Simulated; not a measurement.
Computed with an electronic-structure code, DFT PBE, scalar-relativistic, plane waves, PAW. All cells share a 420 eV cutoff and Γ-centred k meshes spaced at most about 0.3 Å⁻¹ (about 0.25 or finer for metals, 2π included). No spin polarisation in the final relaxations.

Temperature and zero-point effects are left out.

Two relaxed structures of Zr3F2:

1.

```
Zr F
1.0
     4.23346    0.00000    0.00000
     0.00000    4.67903    0.00000
     0.00000    0.00000    7.05329
Zr F
3 2
Direct
  0.50000 0.00000 0.21914
  0.50000 0.00000 0.78086
  0.50000 0.50000 0.00000
  0.00000 0.00000 0.50000
  0.50000 0.00000 0.50000
```

2.

```
Zr F
1.0
     2.93471    1.69436    3.10953
    -2.93471    1.69436    3.10953
     0.00000   -3.38872    3.10953
Zr F
3 2
Direct
  0.50000 0.50000 0.00000
  0.00000 0.50000 0.50000
  0.50000 0.00000 0.50000
  0.50000 0.50000 0.50000
  0.00000 0.00000 0.00000
```

Question: Which would you expect to be lower, and how large is the difference?

Answer: Cell 2 is lower, by 233 meV/atom. Cell 1 has space group Pmmm (No. 47), 27.9 Å³/atom and no gap on its mesh; cell 2 has space group R-3m (No. 166), 18.6 Å³/atom and no gap. Counting F atoms around Zr (those within 1.25 times the shortest such distance or 1.15 times the sum of covalent radii; a plus sign parts nearer from farther groups; the shortest distance is added where it exceeds 1.18 times the sum of covalent radii; a slash parts the counts of unlike sites), cell 1 has Zr 1/4+8 from 4.2 Å and cell 2 has Zr 2. The denser one is the lower, and pressure would at first widen the difference. In cell 1, around Zr on a site of symmetry mm2 lie 1 F at 1.98 Å, 2 Zr at 2.80 Å, 2 F at 2.90 Å and 1 Zr at 3.09 Å; Zr on a site of symmetry mmm has 4 Zr at 2.80 Å; around F on its first site lie 2 F at 2.12 Å (long against covalent radii, as for large ions); 1 more site not described. In cell 2, around Zr lie 2 F at 2.30 Å, 2 F at 2.93 Å and 4 Zr at 2.93 Å; around F on its first site lie 6 Zr at 2.30 Å; F on its second site has 6 Zr at 2.93 Å. Both come from invented guesses. A third cell relaxed alike, in R32, lies 0.55 eV/atom below the lower of the two.

A magnetic state wasn't ruled out in cells without spin, among them Pmmm. Cells relaxed within their symmetry can be saddle points.

The preference for the R-3m cell most likely comes from how each structure accommodates fluoride. In Pmmm the F atoms form rows with contacts of 2.12 Å, far too long for an F–F bond yet well inside the normal separation of two fluoride ions, so closed-shell repulsion is strong. Half of these ions also have no Zr closer than 2.90 Å, and so gain little electrostatic stabilisation in return. R-3m removes the close F–F contacts and gives one F six Zr neighbours at 2.30 Å, but its other F, with Zr only at 2.93 Å, remains weakly bound.

The absence of a gap in both cells fits so metal-rich a composition: fluorine takes up only a small part of the Zr valence electrons, leaving d electrons for metal–metal bonding. The R32 cell, 0.55 eV/atom lower still, shows that neither structure is the ground state. Whether any Zr3F2 phase would survive disproportionation into Zr metal and a higher fluoride remains untested.

Time and hardware: 3 of the runs behind this (PBE cell relaxation; inputs of 5 atoms) took 4.3 to 6.4 min of wall time each, on one thread of Intel Xeon Platinum 8259CL (Skylake/Cascade Lake). Launch command: `dft run input.yaml --threads 1 --pin off --max-ram 2560MiB --backend cpu --events-out ev --progress --plain --runs-dir out`. The hosts were shared, and the program was a development build.
